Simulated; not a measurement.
Method: DFT PBE, scalar-relativistic, plane waves, PAW. Several structures of Ga2As were relaxed, and the powder pattern of one of them was computed from 10° to 70° in 2θ (λ = 1.5406 Å; lines under 1 % are left out).

Cu Kα1 powder pattern (kinematic, no thermal factors).
| 2θ (°) | relative intensity |
| --- | --- |
| 21.84 | 70 |
| 26.84 | 100 |
| 31.09 | 11 |
| 38.32 | 32 |
| 44.54 | 88 |
| 50.13 | 15 |
| 52.77 | 45 |
| 55.31 | 3 |
| 60.17 | 17 |
| 64.81 | 14 |
| 69.28 | 8 |

Question: Which structure gives it?
A.

Space group C2/m (No. 12). a = 6.301 Å, b = 5.132 Å, c = 8.011 Å, α = 90.00°, β = 108.04°, γ = 90.00°
```
atom  site  symmetry       x       y       z
  Ga    4i         m  0.2093  0.5000  0.8556
  Ga    4i         m  0.2213  0.5000  0.4639
  As    4i         m  0.4030  0.5000  0.2027
```

B.

Space group Pn-3m:1 (No. 224). a = 5.749 Å, b = 5.749 Å, c = 5.749 Å, α = 90.00°, β = 90.00°, γ = 90.00°
```tsv
atom	site	symmetry	x	y	z
Ga	4b	.-3m	0.2500	0.2500	0.2500
As	2a	-43m	0.0000	0.0000	0.0000
```

C.

Space group Aem2 (No. 39). a = 7.600 Å, b = 5.224 Å, c = 6.096 Å, α = 90.00°, β = 90.00°, γ = 90.00°
| atom | site | symmetry | x | y | z |
| --- | --- | --- | --- | --- | --- |
| Ga | 4c | .m. | 0.5526 | 0.7500 | 0.0850 |
| Ga | 4c | .m. | 0.1614 | 0.7500 | 0.8737 |
| As | 4c | .m. | 0.1749 | 0.2500 | 0.7892 |

Answer: B. Its strongest line, at 2θ = 26.84°, has d = λ/(2 sin θ) = 3.319 Å and is the (1 1 1) reflection of the conventional Pn-3m cell with a = 5.749 Å. The others have their strongest lines at 34.9° (A); 34.3° (C).

The cells needn't be stable.
